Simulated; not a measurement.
## What a trial cell of HfZr₄C₃ relaxes into

All numbers below come from DFT PBE, scalar-relativistic, plane waves, PAW. Cutoff 420 eV, Gaussian smearing, Γ-centred meshes. Cell and atoms relax first on a coarse mesh, the cell is then made exact in the group found at 0.06 to 0.08 Å, and last on a converged mesh; the steps can't lower the symmetry of their start. No spin polarisation.

This trial cell of HfZr₄C₃ was written down by chemical analogy (R-3m, No. 166). Its size is a guess.

```cif
data_structure
_symmetry_space_group_name_H-M 'P 1'
_symmetry_Int_Tables_number 1
_cell_length_a 13.4028
_cell_length_b 13.4028
_cell_length_c 13.4028
_cell_angle_alpha 14.143
_cell_angle_beta 14.143
_cell_angle_gamma 14.143
_cell_volume 125.12
loop_
_atom_site_label
_atom_site_type_symbol
_atom_site_fract_x
_atom_site_fract_y
_atom_site_fract_z
_atom_site_occupancy
Zr1 Zr 0.80000 0.80000 0.80000 1
Zr2 Zr 0.40000 0.40000 0.40000 1
Zr3 Zr 0.20000 0.20000 0.20000 1
Zr4 Zr 0.60000 0.60000 0.60000 1
Hf1 Hf 0.00000 0.00000 0.00000 1
C1 C 0.10000 0.10000 0.10000 1
C2 C 0.50000 0.50000 0.50000 1
C3 C 0.90000 0.90000 0.90000 1
```

Formation energies are uncorrected and refer to the elements' standard structures at the same level.

Question: What does it relax into?

Answer: The symmetry stays R-3m (No. 166). The volume per atom grows by 2.0 %, from 15.6 to 16.0 Å³. The shortest distance goes from 2.32 Å (Zr–C) to 2.26 Å (Zr–C). Conventional cell: a = 3.328 Å, c = 39.929 Å. Zr on its first site is surrounded by 6 C at 2.33–2.41 Å; Zr on its second site is surrounded by 3 C at 2.26 Å, 9 Zr at 3.27–3.33 Å and 3 Hf at 3.31 Å; Hf has 6 Zr at 3.31 Å, 6 Hf at 3.33 Å and 2 C at 3.88 Å; C on a site of symmetry 3m is surrounded by 3 Zr at 2.26 Å, 3 Zr at 2.41 Å, 9 C at 3.33–3.37 Å and 1 Hf at 3.88 Å; around C on a site of symmetry -3m lie 6 Zr at 2.33 Å.

```
Zr Hf C
1.0
     1.66412    0.96078   13.30968
    -1.66412    0.96078   13.30968
     0.00000   -1.92156   13.30968
Zr Hf C
4 1 3
Direct
  0.80030 0.80030 0.80030
  0.40068 0.40068 0.40068
  0.19970 0.19970 0.19970
  0.59932 0.59932 0.59932
  0.00000 0.00000 0.00000
  0.09728 0.09728 0.09728
  0.50000 0.50000 0.50000
  0.90272 0.90272 0.90272
```

Question: Give its energy and gap.

Answer: The energy over the elements is −0.64 eV/atom. The gap on the 12×12×12 mesh of the 8-atom cell is 0 eV (a metal).

The last run used Gaussian smearing of 0.10 eV. These runs have no spin–orbit coupling, which can matter for Hf. The reference form of C is held partly by dispersion forces, which this level lacks. Symmetry constrained the relaxation, so the result can be a saddle point. Another cell of the same search, in R-3m, lies 71 meV/atom lower, so this cell isn't the stable form at this level.

Wall times with 8 atoms in the input, where recorded: PBE single point, 52 s; PBE cell relaxation (3 runs), 78 s to 6.1 min each. They ran on one thread of Arm Neoverse V2. Launch command: `dft run input.yaml --threads 1 --pin off --max-ram 2560MiB --backend cpu --events-out ev --progress --plain --runs-dir out`. This isn't a like-for-like benchmark. The hosts were shared with other jobs. The program was a development build.
